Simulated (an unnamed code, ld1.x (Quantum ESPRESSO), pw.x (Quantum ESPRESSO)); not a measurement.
# From atom to crystal: RRKJ potential for boron

ld1.x (Quantum ESPRESSO) 7.5 input, shortened:

```
&input
   title='B', zed=5., rel=1, dft='PBESOL', iswitch=3,
   config='[He] 2s2 2p1 3d-2'
 /
 &inputp
   pseudotype=2, tm=.false., lloc=-1, rcloc=1.25,
   nlcc=.false.
 /
3
2S  1  0   2.00   0.00  1.30  1.30  0.0
2P  2  1   1.00   0.00  1.90  1.90  0.0
3D  3  2  -2.00   0.10  1.80  1.80  0.0
 &test
   configts(1)='2s2 2p1'
 /
```

Atomic tests: cutoffs needed: 30 Ry and 45 Ry (the cutoffs (Ry, on a coarse ladder) from which the occupation-weighted sum of valence levels, in a spherical-Bessel basis at the reference potential, stays within 10 and 1 mRy of its value at 400 Ry); ghost test: no extra level below or beside the all-electron valence levels (s, p, d, f tested) (spherical-Bessel basis up to 400 Ry, 20 bohr box); largest excitation error: +102 meV (all-electron minus pseudo) for 2s1 2p0, out of 7 test configurations.

Crystal test: bcc B in pw.x 7.5, no spin, 18³ k-points, Fermi–Dirac smearing 0.01 Ry, cutoffs 55/220 Ry. The reference is all-electron LAPW (unnamed code) with the same functional, mesh and smearing; V0 and B0 come from Birch–Murnaghan fits to the pressures at five volumes. Errors are pseudo minus all-electron; Δ is the rms difference of the E(V) curves that follow from these fits, minima aligned, over ±6 % about the mean V0. Mesh and smearing are coarse, so the numbers serve the comparison and aren't converged zero-temperature values; the lattice is a test structure that the element need not adopt.

```
V (Å³/atom)  P all-electron (GPa)  P pseudo (GPa)
      5.793                 12.35            9.76
      5.946                  5.20            2.91
      6.098                 -1.07           -3.10
      6.250                 -6.52           -8.34
      6.403                -11.24          -12.86
```

All-electron: a0 = 2.298 Å (V0 = 6.07 Å³/atom), B0 = 237.8 GPa.

Pseudopotential: mean pressure error (GPa): -2.07; a0 (Å): 2.292; a0 error (%): -0.30; B0 error (%): -0.2; Δ (meV/atom): 2.8.

At the middle volume, how do free energy and pressure move when the wave cutoff is lowered (ecutrho kept at four times it)?

```
cutoff (Ry)  shift of F (meV/atom)  shift of P (GPa)
         25                 +158.9            -12.34
         33                  +39.5             -3.38
         44                   +6.5             -0.71
```

The 8 pw.x runs together took about 21 s on one core of a shared server CPU.
